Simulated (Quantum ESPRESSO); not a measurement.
# SiC (Moissanite 3C): zone-centre phonons, part 3 of 5

Aim: the zone-centre modes of SiC (Moissanite 3C).

Quantum ESPRESSO 7.5; DFT PBE, scalar-relativistic, plane waves, GBRV ultrasoft pseudopotentials.

So far. Step 5 (Zone-centre response): The acoustic modes at Γ come out as far as 0.6 cm⁻¹ from zero, where they should vanish, a small numerical error; the Born charges miss their sum rule by 0.0014 e, which is good. Step 6 (Zone-centre analysis): The rule moves no optical mode by more than 0.1 cm⁻¹.

## Step 7: Check by a frozen phonon

The atoms are moved along one mode, by 0.015 Å at most in any Cartesian component, and the restoring forces give its frequency without the response code: a check of the response kernel of this functional.

The input, frozen.in:

```
&CONTROL
  calculation = 'scf'
  prefix      = 'x'
  outdir      = './tmp'
  pseudo_dir  = './pseudo'
  tprnfor     = .true.
/
&SYSTEM
  ibrav       = 2
  celldm(1)   = 8.27379947
  nat         = 2
  ntyp        = 2
  ecutwfc     = 55.0
  ecutrho     = 440.0
  occupations = 'fixed'
  nbnd        = 6
/
&ELECTRONS
  conv_thr         = 1.0d-11
  mixing_beta      = 0.7
  electron_maxstep = 100
/
ATOMIC_SPECIES
 Si     28.0850  Si.upf
 C      12.0110  C.upf
ATOMIC_POSITIONS crystal
 Si     0.001465175  -0.001465175   0.001465175
 C      0.246574018   0.253425982   0.246574018
K_POINTS automatic
 12 12 12 0 0 0
```

Run with:

```sh
$ OMP_NUM_THREADS=1 mpirun -n 4 pw.x -nk 4 -in frozen.in > frozen.out
```

The log of the run:

```text
[banner, memory and clock lines left out]
Program PWSCF v.7.5

     G-vector sticks info

     bravais-lattice index     =            2
     lattice parameter (alat)  =       8.2738  a.u.
     unit-cell volume          =     141.5973 (a.u.)^3
     number of atoms/cell      =            2
     number of atomic types    =            2
     number of electrons       =         8.00
     number of Kohn-Sham states=            6
     kinetic-energy cutoff     =      55.0000  Ry
     charge density cutoff     =     440.0000  Ry
     scf convergence threshold =      1.0E-11
     mixing beta               =       0.7000
     number of iterations used =            8  plain     mixing
     Exchange-correlation= SLA  PW   PBE  PBE
                           (   1   4   3   4   0   0   0)

     celldm(1)=   8.273799  celldm(2)=   0.000000  celldm(3)=   0.000000
     celldm(4)=   0.000000  celldm(5)=   0.000000  celldm(6)=   0.000000

     crystal axes: (cart. coord. in units of alat)
               a(1) = (  -0.500000   0.000000   0.500000 )
               a(2) = (   0.000000   0.500000   0.500000 )
               a(3) = (  -0.500000   0.500000   0.000000 )

     reciprocal axes: (cart. coord. in units 2 pi/alat)
               b(1) = ( -1.000000 -1.000000  1.000000 )
               b(2) = (  1.000000  1.000000  1.000000 )
               b(3) = ( -1.000000  1.000000 -1.000000 )

     PseudoPot. # 1 for Si read from file:
     ./pseudo/Si.upf
     Pseudo is Ultrasoft + core correction, Zval =  4.0
     Using radial grid of  899 points,  6 beta functions with:
                l(1) =   0
                l(2) =   0
                l(3) =   1
                l(4) =   1
                l(5) =   2
                l(6) =   2
     Q(r) pseudized with  8 coefficients,  rinner =    0.900   0.900   0.900
                                                       0.900   0.900

     PseudoPot. # 2 for C  read from file:
     ./pseudo/C.upf
     Pseudo is Ultrasoft + core correction, Zval =  4.0
     Using radial grid of  721 points,  4 beta functions with:
                l(1) =   0
                l(2) =   0
                l(3) =   1
                l(4) =   1
     Q(r) pseudized with  8 coefficients,  rinner =    1.100   1.100   1.100

     atomic species   valence    mass     pseudopotential
     Si                4.00    28.08500     Si( 1.00)
     C                 4.00    12.01100     C ( 1.00)

      4 Sym. Ops. (no inversion) found

   Cartesian axes

     site n.     atom                  positions (alat units)
         1        Si     tau(   1) = (  -0.0014652   0.0000000   0.0000000  )
         2        C      tau(   2) = (  -0.2465740   0.2500000   0.2500000  )

     number of k points=   280

     Number of k-points >= 100: set verbosity='high' to print them.

     Dense  grid:    22123 G-vectors     FFT dimensions: (  40,  40,  40)

     Smooth grid:     7799 G-vectors     FFT dimensions: (  27,  27,  27)

     Initial potential from superposition of free atoms

     starting charge       7.9993, renormalised to       8.0000
     Starting wfcs are    8 randomized atomic wfcs

     per-process dynamical memory:    25.8 Mb

     Self-consistent Calculation

     iteration #  1     ecut=    55.00 Ry     beta= 0.70
     Davidson diagonalization with overlap
     ethr =  1.00E-02,  avg # of iterations =  3.1

     total energy              =     -20.96522231 Ry
     estimated scf accuracy    <       0.42774002 Ry

     iteration #  2     ecut=    55.00 Ry     beta= 0.70
     Davidson diagonalization with overlap
     ethr =  5.35E-03,  avg # of iterations =  2.0

     total energy              =     -21.09503351 Ry
     estimated scf accuracy    <       0.14837066 Ry

     iteration #  3     ecut=    55.00 Ry     beta= 0.70
     Davidson diagonalization with overlap
     ethr =  1.85E-03,  avg # of iterations =  1.7

     total energy              =     -21.11607069 Ry
     estimated scf accuracy    <       0.00216620 Ry

     iteration #  4     ecut=    55.00 Ry     beta= 0.70
     Davidson diagonalization with overlap
     ethr =  2.71E-05,  avg # of iterations =  4.6

     total energy              =     -21.11697488 Ry
     estimated scf accuracy    <       0.00114815 Ry

     iteration #  5     ecut=    55.00 Ry     beta= 0.70
     Davidson diagonalization with overlap
     ethr =  1.44E-05,  avg # of iterations =  2.1

     total energy              =     -21.11725455 Ry
     estimated scf accuracy    <       0.00002981 Ry

     iteration #  6     ecut=    55.00 Ry     beta= 0.70
     Davidson diagonalization with overlap
     ethr =  3.73E-07,  avg # of iterations =  3.1

     total energy              =     -21.11725802 Ry
     estimated scf accuracy    <       0.00000431 Ry

     iteration #  7     ecut=    55.00 Ry     beta= 0.70
     Davidson diagonalization with overlap
     ethr =  5.39E-08,  avg # of iterations =  2.4

     total energy              =     -21.11725951 Ry
     estimated scf accuracy    <       0.00000005 Ry

     iteration #  8     ecut=    55.00 Ry     beta= 0.70
     Davidson diagonalization with overlap
     ethr =  6.05E-10,  avg # of iterations =  3.5

     total energy              =     -21.11725958 Ry
     estimated scf accuracy    <          5.1E-09 Ry

     iteration #  9     ecut=    55.00 Ry     beta= 0.70
     Davidson diagonalization with overlap
     ethr =  6.38E-11,  avg # of iterations =  1.9

     total energy              =     -21.11725958 Ry
     estimated scf accuracy    <          4.1E-10 Ry

     iteration # 10     ecut=    55.00 Ry     beta= 0.70
     Davidson diagonalization with overlap
     ethr =  5.09E-12,  avg # of iterations =  2.4

     total energy              =     -21.11725958 Ry
     estimated scf accuracy    <          2.3E-11 Ry

     iteration # 11     ecut=    55.00 Ry     beta= 0.70
     Davidson diagonalization with overlap
     ethr =  2.82E-13,  avg # of iterations =  2.5

     End of self-consistent calculation

     Number of k-points >= 100: set verbosity='high' to print the bands.

     highest occupied, lowest unoccupied level (ev):     9.3837   10.6640

!    total energy              =     -21.11725958 Ry
     estimated scf accuracy    <          2.6E-14 Ry

     The total energy is the sum of the following terms:
     one-electron contribution =       5.47057210 Ry
     hartree contribution      =       2.34525885 Ry
     xc contribution           =      -8.09972052 Ry
     ewald contribution        =     -20.83337001 Ry

     convergence has been achieved in  11 iterations

     Forces acting on atoms (cartesian axes, Ry/au):

     atom    1 type  1   force =     0.01551391    0.00000000    0.00000000
     atom    2 type  2   force =    -0.01551391    0.00000000    0.00000000

     Total force =     0.021940     Total SCF correction =     0.000000

     XML data file, charge density, pseudopotentials, collected wavefunctions
```

The job ended after 11 s (4 MPI ranks of Arm Neoverse V1, shared host).

This step gave:

```
gap on the k-mesh              : 1.280 eV
frequency from the forces      : 775.9 cm⁻¹
frequency from linear response : 776.2 cm⁻¹
```

The forces give 775.9 cm⁻¹ against 776.2 cm⁻¹ from linear response after the sum rule.

## Step 8: Modes along a direction of q (1 0 0)

A longitudinal polar mode sets up a macroscopic field that stiffens it; the term hangs on the direction from which q goes to zero.

The input, dynmat.in:

```
&INPUT
  fildyn = 'g.dyn'
  asr    = 'simple'
  fileig = 'dynmat.eig'
  q(1)   = 1.0
  q(2)   = 0.0
  q(3)   = 0.0
/
```

Run with:

```sh
$ dynmat.x -in dynmat.in > dynmat.out
```

The log of the run:

```text
[banner, memory and clock lines left out]
Program DYNMAT v.7.5

     Reading Dynamical Matrix from file g.dyn
     ...Force constants read
     ...epsilon and Z* read

     Polarizability (A^3 units)
     multiply by 0.333764 for Clausius-Mossotti correction
         9.999030    0.000000    0.000000
         0.000000    9.999030    0.000000
        -0.000000    0.000000    9.999030

     IR activities are in (D/A)^2/amu units

# mode   [cm-1]    [THz]      IR
    1      0.00    0.0000    0.0000
    2      0.00    0.0000    0.0000
    3      0.00    0.0000    0.0000
    4    776.15   23.2683   20.1167
    5    776.15   23.2683   20.1167
    6    946.05   28.3618   20.1167
```

Elapsed: 0.46 s, on 1 thread.

This step gave:

```
highest mode moved by the LO-TO term : 946.0 cm⁻¹
```

Zone-centre frequencies as printed; negative means imaginary. Modes:

```
mode  frequency (cm⁻¹)
   1                 0
   2                 0
   3                 0
   4             776.1
   5             776.1
   6               946
```

The field moves one mode, from 776 to 946 cm⁻¹; the others stay.

## Step 9: Self-consistent run for the response, volume × 0.94

Bonds stiffen under compression, so frequencies follow the volume; the atoms are not relaxed anew.

The input, scf.in:

```
&CONTROL
  calculation = 'scf'
  prefix      = 'x'
  outdir      = './tmp'
  pseudo_dir  = './pseudo'
  tprnfor     = .true.
  tstress     = .true.
/
&SYSTEM
  ibrav       = 2
  celldm(1)   = 8.10489903
  nat         = 2
  ntyp        = 2
  ecutwfc     = 55.0
  ecutrho     = 440.0
  occupations = 'fixed'
  nbnd        = 6
/
&ELECTRONS
  conv_thr         = 1.0d-12
  mixing_beta      = 0.7
  electron_maxstep = 100
/
ATOMIC_SPECIES
 Si     28.0850  Si.upf
 C      12.0110  C.upf
ATOMIC_POSITIONS crystal
 Si     0.000000000   0.000000000   0.000000000
 C      0.250000000   0.250000000   0.250000000
K_POINTS automatic
 12 12 12 0 0 0
```

Run with:

```sh
$ OMP_NUM_THREADS=1 mpirun -n 4 pw.x -nk 4 -in scf.in > scf.out
```

The log of the run:

```text
[banners, grids, parts of the stress and lines that vanish by symmetry left out]
[banner, memory and clock lines left out]
Program PWSCF v.7.5

[...]
kinetic-energy cutoff     =      55.0000  Ry
     charge density cutoff     =     440.0000  Ry
     scf convergence threshold =      1.0E-12
[...]
Exchange-correlation= SLA  PW   PBE  PBE
                           (   1   4   3   4   0   0   0)
[...]
24 Sym. Ops. (no inversion) found
[...]
number of k points=    72
[...]
End of self-consistent calculation
[...]
highest occupied, lowest unoccupied level (ev):    10.0681   11.3929
!    total energy              =     -21.11345919 Ry
[...]
convergence has been achieved in  16 iterations
[...]
atom    1 type  1   force =    -0.00000000   -0.00000000    0.00000000
     atom    2 type  2   force =     0.00000000   -0.00000000    0.00000000
     Total force =     0.000000     Total SCF correction =     0.000000
[...]
total   stress  (Ry/bohr**3)                   (kbar)     P=      149.04
[...]
XML data file, charge density, pseudopotentials, collected wavefunctions
```

Run time: 5.1 s. Hardware: 4 MPI ranks; 20 s of CPU time.

Read from the output:

| Property | Result |
| --- | --- |
| volume per atom | 9.862 Å³ |
| pressure | 14.90 GPa |
| gap on the k-mesh | 1.325 eV |

(Continued in part 4 of 5.)

[Host names and launcher messages were left out of these logs when they were recorded.]

[Logs are printed without paths, hosts, clocks, repeated set-up lines and the standing remarks that a program may print on its own settings, such as how far it seeks lower states.]

[Hosts, paths, dates, database ids (printed as entryN), source tags and the programs' standing remarks are cut or masked in the printed files.]
